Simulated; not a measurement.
All cells: G0W0@PBE, full frequency by contour deformation, hard PAW set made for 700 eV, band sums completed; response cutoff 200 eV, empty bands to 110 eV before completion, primitive cells on a 4×4×4 mesh, no spin-orbit coupling. Band edges are those of the mesh. The build that completes the sums treats q → 0 its own way. The mesh is coarse, the sums aren't at the basis limit and many cells are compressed or hypothetical, so the values aren't those of the ambient crystals.

Problem. Which cell has the G0W0 gap between the Kohn-Sham band edges equal to 5.80 eV?
A.
```cif
data_structure
_symmetry_space_group_name_H-M 'P 1'
_symmetry_Int_Tables_number 1
_cell_length_a 3.4868
_cell_length_b 3.4868
_cell_length_c 3.4868
_cell_angle_alpha 60.000
_cell_angle_beta 60.000
_cell_angle_gamma 60.000
_cell_volume 29.98
loop_
_atom_site_label
_atom_site_type_symbol
_atom_site_fract_x
_atom_site_fract_y
_atom_site_fract_z
_atom_site_occupancy
Hf1 Hf 0.00000 0.00000 0.00000 1
O1 O 0.25000 0.25000 0.25000 1
O2 O 0.75000 0.75000 0.75000 1
```
B.
```
Na I
1.0
     0.00000    2.78210    2.78210
     2.78210    0.00000    2.78210
     2.78210    2.78210    0.00000
Na I
1 1
Cartesian
  0.0000 0.0000 0.0000
  2.7821 2.7821 2.7821
```
C.
```
Ca S
1.0
     0.00000    2.74543    2.74543
     2.74543    0.00000    2.74543
     2.74543    2.74543    0.00000
Ca S
1 1
Direct
  0.00000 0.00000 0.00000
  0.50000 0.50000 0.50000
```
D.
```
Bi F
1.0
     0.00000    2.93000    2.93000
     2.93000    0.00000    2.93000
     2.93000    2.93000    0.00000
Bi F
1 3
Direct
  0.00000 0.00000 0.00000
  0.25000 0.25000 0.25000
  0.50000 0.50000 0.50000
  0.75000 0.75000 0.75000
```
E.
```xyz
2
Lattice="0.0000 2.8564 2.8564 2.8564 0.0000 2.8564 2.8564 2.8564 0.0000" Properties=species:S:1:pos:R:3 pbc="T T T"
Ca    0.0000    0.0000    0.0000
Se    2.8564    2.8564    2.8564
```

Solution. A. The others: NaI 6.06 eV, CaS 3.83 eV, BiF3 5.69 eV, CaSe 3.35 eV.

This ran on a trial build of the method. Model cells at fixed atoms, which needn't be the relaxed known crystals.
